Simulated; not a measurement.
All numbers below come from DFT PBE, scalar-relativistic, plane waves, PAW. All cells share a 420 eV cutoff and Γ-centred k meshes spaced at most about 0.3 Å⁻¹ (about 0.25 or finer for metals, 2π included). No spin polarisation.

All energies are static (0 K, no zero-point motion).

Compare these two cells of Tl₂Se, each relaxed at this level.

A.

```cif
data_structure
_symmetry_space_group_name_H-M 'P-3m1'
_symmetry_Int_Tables_number 164
_cell_length_a 4.5063
_cell_length_b 4.5063
_cell_length_c 6.0352
_cell_angle_alpha 90.000
_cell_angle_beta 90.000
_cell_angle_gamma 120.000
_cell_volume 106.14
loop_
_atom_site_label
_atom_site_type_symbol
_atom_site_symmetry_multiplicity
_atom_site_Wyckoff_symbol
_atom_site_fract_x
_atom_site_fract_y
_atom_site_fract_z
_atom_site_occupancy
Tl1 Tl 2 d 0.33333 0.66667 0.27322 1
Se1 Se 1 a 0.00000 0.00000 0.00000 1
```

B.

```cif
data_structure
_symmetry_space_group_name_H-M 'R3m:H'
_symmetry_Int_Tables_number 160
_cell_length_a 4.2887
_cell_length_b 4.2887
_cell_length_c 20.4613
_cell_angle_alpha 90.000
_cell_angle_beta 90.000
_cell_angle_gamma 120.000
_cell_volume 325.92
loop_
_atom_site_label
_atom_site_type_symbol
_atom_site_symmetry_multiplicity
_atom_site_Wyckoff_symbol
_atom_site_fract_x
_atom_site_fract_y
_atom_site_fract_z
_atom_site_occupancy
Tl1 Tl 3 a 0.00000 0.00000 0.11206 1
Tl2 Tl 3 a 0.66667 0.33333 0.26785 1
Se1 Se 3 a 0.66667 0.33333 0.02374 1
```

Question: Which form is favoured at zero pressure, and by what margin per atom?

Answer: They are level within the accuracy (5 meV/atom apart, with A the lower in these runs). A has the anti-cadmium iodide type, space group P-3m1 (No. 164), 35.4 Å³/atom and no gap on its mesh; B has the anti-3R molybdenite type, space group R3m (No. 160), 36.2 Å³/atom and a gap of 0.09 eV. In A, around Tl lie 3 Se at 3.08 Å; Se has 6 Tl at 3.08 Å. In B, Tl on its first site is surrounded by 3 Se at 3.07 Å; around Tl on its second site lie 3 Se at 3.08 Å; Se has 6 Tl at 3.07–3.08 Å. Both come from invented guesses.

The k mesh leaves some 4 meV/atom of noise in the energy of each metallic cell. No dispersion correction is applied, so the spacing and binding between layers, chains or molecules are poorly described (P-3m1, R3m), and this can change margins and order among such cells. These runs have no spin–orbit coupling, which can matter for Tl. Kohn–Sham gaps at this level usually fall short of measured ones. The missing spin–orbit coupling can work the other way here. The zero gap of P-3m1 may come from the functional, which often closes small gaps. Cells relaxed within their symmetry can be saddle points.
